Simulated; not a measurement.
Level of theory: DFT PBE, scalar-relativistic, plane waves, PAW. All cells share a 420 eV cutoff and Γ-centred k meshes spaced at most about 0.3 Å⁻¹ (about 0.25 or finer for metals, 2π included). No spin polarisation.

These are static total energies at zero pressure.

Problem. Order these relaxed structures of LuSc2N3 by energy, lowest first, with the energy over the lowest of them.
A. Space group P4mm (No. 99), tetragonal, a = 3.246 Å, c = 8.786 Å. Lu has 1 N at 2.00 Å, 4 Lu at 3.25 Å and 8 Sc at 3.66–3.78 Å; around Sc on its first site lie 4 N at 2.08 Å, 1 Sc at 2.93 Å, 4 Sc at 3.25 Å and 4 Lu at 3.78 Å; Sc on its second site is surrounded by 4 N at 2.30 Å, 4 N at 2.45 Å, 1 Sc at 2.93 Å, 4 Sc at 3.25 Å and 4 Lu at 3.66 Å; N on a site of symmetry 2mm has 2 Sc at 2.08 Å, 4 N at 2.30 Å and 2 Sc at 2.30 Å; 1 more site not described.
B. Space group P6/mmm (No. 191), hexagonal, a = 4.590 Å, c = 4.297 Å. Lu has 2 N at 2.15 Å, 6 N at 2.65 Å and 12 Sc at 3.41 Å; around Sc lie 2 N at 2.15 Å, 3 N at 2.65 Å, 3 Sc at 2.65 Å, 6 Lu at 3.41 Å and 6 N at 3.41 Å; around N on a site of symmetry -6m2 lie 2 Sc at 2.15 Å, 3 Lu at 2.65 Å and 3 N at 2.65 Å; N on a site of symmetry 6/mmm has 2 Lu at 2.15 Å and 6 Sc at 2.65 Å.
C. Space group P6/mmm (No. 191), hexagonal, a = 5.659 Å, c = 2.932 Å. Lu has 2 Lu at 2.93 Å, 12 N at 3.19 Å and 6 Sc at 3.27 Å; around Sc lie 6 N at 2.19 Å, 2 Sc at 2.93 Å, 3 Lu at 3.27 Å and 3 Sc at 3.27 Å; N is surrounded by 4 Sc at 2.19 Å, 6 N at 2.83–2.93 Å and 4 Lu at 3.19 Å.

Solution. C (0 meV/atom), B (316 meV/atom), A (362 meV/atom). Counting N atoms around Lu and Sc (those within 1.25 times the shortest such distance or 1.15 times the sum of covalent radii; a plus sign parts nearer from farther groups; the shortest distance is added where it is long for a bond; a slash parts the counts of unlike sites): C has Lu 12 from 3.2 Å, Sc 6; B has Lu 2+6, Sc 2+3; A has Lu 1, Sc 4/8. All come from invented guesses. The lowest form computed isn't among them: it has space group R-3m (No. 166), 15.8 Å³/atom and lies 281 meV/atom below the best shown.

Cells relaxed within their symmetry can be saddle points. Some candidate types were left out of the draw beforehand, so a known form may be missing.
